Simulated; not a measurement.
Input and command of a calculation (plane waves; scalar-relativistic PAW potentials unless the input names others):

```yaml
crystal:
  lattice:
    - [3.5813601176, 0.0, 0.0]
    - [-1.7906800588, 3.101548842, 0.0]
    - [0.0, 0.0, 45.5124266174]
  atoms:
    - { symbol: Sn, position: [0.0, 0.0, 0.4371189861] }
    - { symbol: S, position: [0.3333333333, 0.6666666667, 0.4726787587] }
    - { symbol: S, position: [0.3333333333, 0.6666666667, 0.4017648369] }
    - { symbol: Sn, position: [0.3333333333, 0.6666666667, 0.5629181793] }
    - { symbol: S, position: [0.6666666667, 0.3333333333, 0.5983101517] }
    - { symbol: S, position: [0.6666666667, 0.3333333333, 0.5272090872] }
  periodic: [true, true, false]
basis:
  ecutwfc: 420
kpoints:
  mp_grid: { grid: [12, 12, 1] }
hamiltonian:
  xc: PBE-sol
  dispersion: d3bj
scf:
  occupations: { method: gaussian, width: 0.02 }
  max_iter: 75
output:
  forces: true
  eigenvalues: true
  stress: true
```

```bash
dft run input.yaml --threads 1 --pin off --max-ram 2560MiB --backend cpu --events-out ev --progress --plain --runs-dir out
```

Will this input run?

The program refuses it, because of an unknown functional (hamiltonian.xc: "pbe" → "PBE-sol"; the functional meant is spelt pbesol). With the sound run's settings it is accepted.

Abridged log:
```
Error: YAML parse error: error: line 19 column 7: hamiltonian.xc: unknown variant `PBE-sol`, expected one of `lda`, `lda-pw`, `pw92`, `pbe`, `pbesol`, `rpbe`, `revpbe`, `blyp`, `pbe0`, `revpbe0`, `b3lyp`, `b3lyp5`, `hse06`, `wpbeh`, `hiss`, `lc_wpbe`, `cam_b3lyp`, `hf`, `r2scan`, `r2scanh`, `r2scan0`, `r2scan50`
  --> <input>:19:7
   |
17 |   mp_grid: { grid: [12, 12, 1] }
18 | hamiltonian:
19 |   xc: PBE-sol
   |       ^ hamiltonian.xc: unknown variant `PBE-sol`, expected one of `lda`, `lda-pw`, `pw92`, `pbe`, `pbesol`, `rpbe`, `revpbe`, `blyp`, `pbe0`, `revpbe0`, `b3lyp`, `b3lyp5`, `hse06`, `wpbeh`, `hiss`, `lc_wpbe`, `cam_b3lyp`, `hf`, `r2scan`, `r2scanh`, `r2scan0`, `r2scan50`
20 |   dispersion: d3bj
21 | scf:
   |
```